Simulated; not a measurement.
From the elastic tensor of GaIr to moduli and sound speeds

Theory: DFT PBE, scalar-relativistic, plane waves, PAW. Plane waves to 420 eV; Γ-centred k mesh 20×20×20; Fermi-Dirac smearing of 0.15 eV. No spin polarisation.

Space group Pm-3m (No. 221), cubic, a = 3.058 Å. Ga is surrounded by 8 Ir at 2.65 Å and 6 Ga at 3.06 Å; around Ir lie 8 Ga at 2.65 Å and 6 Ir at 3.06 Å.

It comes from a database structure that was distorted and then relaxed. In a metal, frequencies and elastic constants depend on the k mesh and the smearing, soft modes and shear constants most. Spin–orbit coupling is left out, which matters for heavy elements.

Relaxed-ion constants (GPa, on the Cartesian axes of the calculation):
```
246.7 200.3 200.3   0.0   0.0   0.0
200.3 246.7 200.3   0.0   0.0   0.0
200.3 200.3 246.7   0.0   0.0   0.0
  0.0   0.0   0.0  62.0   0.0   0.0
  0.0   0.0   0.0   0.0  62.0   0.0
  0.0   0.0   0.0   0.0   0.0  62.0
```

Density 15.217 g/cm³; 2 atoms in 28.58 Å³.

With S = C⁻¹: B_V = (C11+C22+C33+2(C12+C13+C23))/9, G_V = (C11+C22+C33−C12−C13−C23+3(C44+C55+C66))/15, 1/B_R = S11+S22+S33+2(S12+S13+S23), 15/G_R = 4(S11+S22+S33−S12−S13−S23)+3(S44+S55+S66); Hill is their mean. Then v_l = √((B+4G/3)/ρ), v_t = √(G/ρ), v_m = [(2/v_t³+1/v_l³)/3]^(−1/3) and Θ = (ħ/k_B)·v_m·(6π²n/V)^(1/3) for n atoms in the volume V; E = 9BG/(3B+G), ν = (3B−2G)/(2(3B+G)) and A^U = 5G_V/G_R + B_V/B_R − 6.

```json
{
 "Bulk modulus, Voigt / Reuss / Hill": "215.8 / 215.8 / 215.8 GPa",
 "Shear modulus, Voigt / Reuss / Hill": "46.5 / 37.2 / 41.8 GPa",
 "Young's modulus": "118 GPa",
 "Poisson ratio": "0.409",
 "Pugh ratio B/G": "5.16 (over 1.75, the rule of thumb for ductile)",
 "Universal anisotropy index": "1.26",
 "Longitudinal and transverse sound speeds": "4224 and 1658 m/s",
 "Debye temperature from the mean sound speed": "231 K"
}
```

The PBE elastic-constant run behind this (2 atoms in its input) took 3.4 min of wall time on one thread of Arm Neoverse V2, with a peak memory of 0.86 GiB. Launch command: `dft run input.yaml --threads 1 --pin off --max-ram 2560MiB --backend cpu --events-out ev --progress --plain --runs-dir out`. The host was shared, so the time is rough. The program was a development build.
